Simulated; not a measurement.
Here is an unrelaxed guess for ScAl₃.

```cif
data_structure
_symmetry_space_group_name_H-M 'Fm-3m'
_symmetry_Int_Tables_number 225
_cell_length_a 6.2864
_cell_length_b 6.2864
_cell_length_c 6.2864
_cell_angle_alpha 90.000
_cell_angle_beta 90.000
_cell_angle_gamma 90.000
_cell_volume 248.43
loop_
_atom_site_label
_atom_site_type_symbol
_atom_site_symmetry_multiplicity
_atom_site_Wyckoff_symbol
_atom_site_fract_x
_atom_site_fract_y
_atom_site_fract_z
_atom_site_occupancy
Sc1 Sc 4 a 0.00000 0.00000 0.00000 1
Al1 Al 8 c 0.25000 0.75000 0.75000 1
Al2 Al 4 b 0.50000 0.00000 0.00000 1
```

Theory: DFT PBE, scalar-relativistic, plane waves, PAW. Settings: cutoff 420 eV, Γ-centred mesh 6×6×6 on the computed 4-atom cell, Gaussian smearing of 0.10 eV; no spin polarisation.

Formation energies are uncorrected and refer to the elements' standard structures at the same level.

Problem. What does a single point on this coarse mesh give?

Solution. The pressure is 14.1 GPa (it wants to expand), the largest force is 0.00 eV/Å (symmetry fixes the atoms), and the energy is +0.01 eV/atom against the elements. The shortest distance is 2.72 Å.

Problem. How much does it gain on relaxing, and where does it end?

Solution. Relaxing gains about 0.10 eV/atom (the start's value is from the coarse mesh, so the gain is rough) in 7 ionic steps and ends at −0.10 eV/atom on the finer mesh. The symmetry stays Fm-3m (No. 225). The end has the BiF3 (D0_3) type. The volume per atom grows by 15.9 %, from 15.5 to 18.0 Å³. The shortest distance goes from 2.72 Å (Sc–Al and Al–Al) to 2.86 Å (Sc–Al and Al–Al). Conventional cell: a = 6.603 Å. Sc is surrounded by 8 Al at 2.86 Å and 6 Al at 3.30 Å; around Al on a site of symmetry -43m lie 4 Al at 2.86 Å, 4 Sc at 2.86 Å and 6 Al at 3.30 Å; Al on a site of symmetry m-3m is surrounded by 8 Al at 2.86 Å and 6 Sc at 3.30 Å.

The last run used a 12×12×12 mesh for its 4-atom cell and Gaussian smearing of 0.10 eV. The relaxation can't lower the symmetry of the start. Symmetry constrained the relaxation, so the result can be a saddle point. Another cell of ScAl3 relaxed alike, in Pm-3m, lies 0.36 eV/atom lower, so this cell isn't the stable form at this level.

Wall time of the runs with 4 atoms in the input, where recorded: PBE single point (2 runs), 2.2 to 4.6 s each; PBE cell relaxation (3 runs), 9.4 to 26 s each. They ran on one thread of Intel Xeon Platinum 8259CL (Skylake/Cascade Lake). Launch command: `dft run input.yaml --threads 1 --pin off --max-ram 2560MiB --backend cpu --events-out ev --progress --plain --runs-dir out`. Each time covers all that its run computed. The hosts were shared, so the times are rough. The program was a development build.
